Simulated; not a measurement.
Method: DFT PBE, scalar-relativistic, plane waves, PAW. Several structures of PC from a search were relaxed, and the powder pattern of one of them was computed from 10° to 70° in 2θ (λ = 1.5406 Å).

Cu Kα1 powder pattern (kinematic, no thermal factors).
```json
{"2θ (°)": "11.52", "relative intensity": "100"}
{"2θ (°)": "23.15", "relative intensity": "19"}
{"2θ (°)": "35.03", "relative intensity": "17"}
{"2θ (°)": "35.32", "relative intensity": "25"}
{"2θ (°)": "35.82", "relative intensity": "4"}
{"2θ (°)": "37.27", "relative intensity": "18"}
{"2θ (°)": "42.66", "relative intensity": "1"}
{"2θ (°)": "46.36", "relative intensity": "2"}
{"2θ (°)": "47.31", "relative intensity": "2"}
{"2θ (°)": "50.60", "relative intensity": "18"}
{"2θ (°)": "60.41", "relative intensity": "11"}
{"2θ (°)": "63.41", "relative intensity": "10"}
{"2θ (°)": "64.69", "relative intensity": "5"}
{"2θ (°)": "68.46", "relative intensity": "3"}
```

Question: Which structure gives it?
1. Space group Immm (No. 71), orthorhombic, a = 2.888 Å, b = 3.765 Å, c = 10.811 Å. P is surrounded by 2 C at 1.81 Å; C has 1 C at 1.36 Å and 2 P at 1.81 Å.
2. Space group Pnnm (No. 58), orthorhombic, a = 4.948 Å, b = 6.669 Å, c = 2.925 Å. P is surrounded by 3 C at 1.75–1.76 Å and 1 P at 2.25 Å; C is surrounded by 3 P at 1.75–1.76 Å.
3. Space group P6_3/mmc (No. 194), hexagonal, a = 2.932 Å, c = 15.357 Å. P has 3 C at 1.77 Å and 1 P at 2.32 Å; around C lie 3 P at 1.77 Å.

Answer: 3. Its strongest line, at 2θ = 11.52°, has d = λ/(2 sin θ) = 7.679 Å and is the (0 0 2) reflection of the conventional P6_3/mmc cell with a = 2.932 Å, c = 15.357 Å. The others have their strongest lines at 22.4° (Pnnm); 32.1° (Immm). In energy it lies 133 meV/atom above the lowest of those shown.

These are computed cells and needn't be stable.

Cost: 3 of the runs behind this (PBE cell relaxation; inputs of 4 to 8 atoms) took 31 s to 2.5 min of wall time each, on one thread of Intel Xeon Platinum 8488C (Sapphire Rapids). Launch command: `dft run input.yaml --threads 1 --pin off --max-ram 2560MiB --backend cpu --events-out ev --progress --plain --runs-dir out`. The hosts were shared, and the program was a development build.
